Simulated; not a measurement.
An added Zn started as a split pair with a Zn atom in zincblende ZnSe, 65 atoms, charge 0

All numbers come from an electronic-structure code (PAW, plane waves, no spin–orbit coupling) at the single k point (¼, ¼, ¼) without its symmetry partners. The atoms were relaxed with PBEsol in a fixed cell; other functionals are single points on those atoms unless said otherwise. The valence top and gap of the host come from its small cell on a dense mesh, with the band extrema sought between the mesh points, lined up by the mean potential, PBEsol gap 1.24 eV, HSE06 gap 2.50 eV, r²SCAN gap 1.94 eV.

Cell: a = 11.267 Å, b = 11.267 Å, c = 11.267 Å, α = 90.00°, β = 90.00°, γ = 90.00°.

Nearest atoms after relaxation, from the placed atom (for vacancies from the middle of the vacant sites): Se at 2.42 Å, Zn at 2.49 Å, Se at 2.53 Å, Se at 2.54 Å, Se at 2.54 Å.

Chemical potentials μ are those of reference phases of the elements at zero temperature by the same functional (the usual solids, diamond for C, grey Sn, and the molecules H2, N2, O2, F2, Cl2, Br2 and S8).

```
functional  E(defect) − E(host) − Σ nμ + q·E_VBM (eV)  monopole (eV)  alignment (eV)  formation energy at E_F = VBM (eV)  moment (μB)            wall time, shared host
    PBEsol                                       2.69           0.00            0.00                                2.69  0 (no spin)  67 s on NVIDIA H100 (relaxation)
     HSE06                                       3.40           0.00            0.00                                3.40  0 (no spin)            2.2 min on NVIDIA H100
    r²SCAN                                       3.25           0.00            0.00                                3.25  0 (no spin)               20 s on NVIDIA H100
```

HSE06 one-electron levels near the gap (the ten most localised at most), from the host's valence top:

```
level (eV)  spin  filling  atoms sharing it  element of the atom with most weight
     -0.13  both     2.00              48.3                                spread
     -0.13  both     2.00              48.3                                spread
      1.93  both     2.00               8.7                                    Zn
```

r²SCAN one-electron levels near the gap (the ten most localised at most), from the host's valence top:

| level (eV) | spin | filling | atoms sharing it | element of the atom with most weight |
| --- | --- | --- | --- | --- |
| -0.11 | both | 2.00 | 50.0 | spread |
| -0.11 | both | 2.00 | 50.0 | spread |
| 1.70 | both | 2.00 | 9.0 | Zn |

The charge may sit partly in a band of the host, at the cell's one k point and not at the band edge; then the formation energy is too high and the charge correction doesn't apply as it stands.

All elements are taken at their own reference at once; growth conditions shift these energies, within the limits that competing phases set.

One k point and a cell of this size can leave errors of several tenths of an eV in such numbers.
